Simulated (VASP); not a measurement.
A run of VASP 6.6.1 is set up as follows.

Contents of INCAR:

```
SYSTEM = LaSe
PREC     = Accurate       ! precision mode
ENCUT    = 600            ! plane-wave cutoff, eV
EDIFF    = 1E-6           ! SCF threshold, eV
ISMEAR   = 0              ! smearing method
SIGMA    = 0.05           ! smearing width, eV
LREAL    = .False.        ! projectors in reciprocal space
LASPH    = .True.         ! aspherical terms in the spheres
NELM     = 60             ! most SCF steps
ALGO     = Normal         ! electronic algorithm
ISIF     = 3              ! what is computed and relaxed
LWAVE    = .False.        ! write WAVECAR
LCHARG   = .False.        ! write CHGCAR
GGA      = PE             ! functional
IBRION   = 2              ! ionic algorithm
NSW      = 80             ! ionic steps
EDIFFG   = -0.005         ! ionic threshold
PSTRESS  = 300.0
```

KPOINTS

```
Automatic mesh
0
Gamma
  12 12 12
  0 0 0
```

POSCAR

```
LaSe
1.0
    0.0000000000      2.9000070219      2.9000070219
    2.9000070219      0.0000000000      2.9000070219
    2.9000070219      2.9000070219      0.0000000000
La Se
1 1
Direct
    0.0000000000      0.0000000000      0.0000000000
    0.5000000000      0.5000000000      0.5000000000
```

Potentials or basis: VASP PAW PBE potentials, release 64 (La, Se).

Command:

```console
$ cat potpaw_PBE.64/La/POTCAR potpaw_PBE.64/Se/POTCAR > POTCAR
$ mpirun -np 1 vasp_std > vasp.out
```

(1) What does it give for the relaxed volume?

(2) What does it give for the relaxed cell?

(3) Estimate the band gap on the k mesh.

(4) Estimate the space group after relaxing (to 0.05 Å).

Results:

(1) 22.17 Å³/atom.

(2) a = 3.973 Å, b = 3.973 Å, c = 3.973 Å, α = 60.00°, β = 60.00°, γ = 60.00°.

(3) none (metal or under the smearing width).

(4) Fm-3m (No. 225).

Caveat: the cell is relaxed towards a set pressure, so the enthalpy falls and the energy may rise.

Timing: the PBE cell relaxation behind this (2 atoms in its input) needed 1.9 min (wall time) on one MPI rank of Intel Xeon 6975P-C (Granite Rapids). The host was shared with other jobs, which can slow a run.
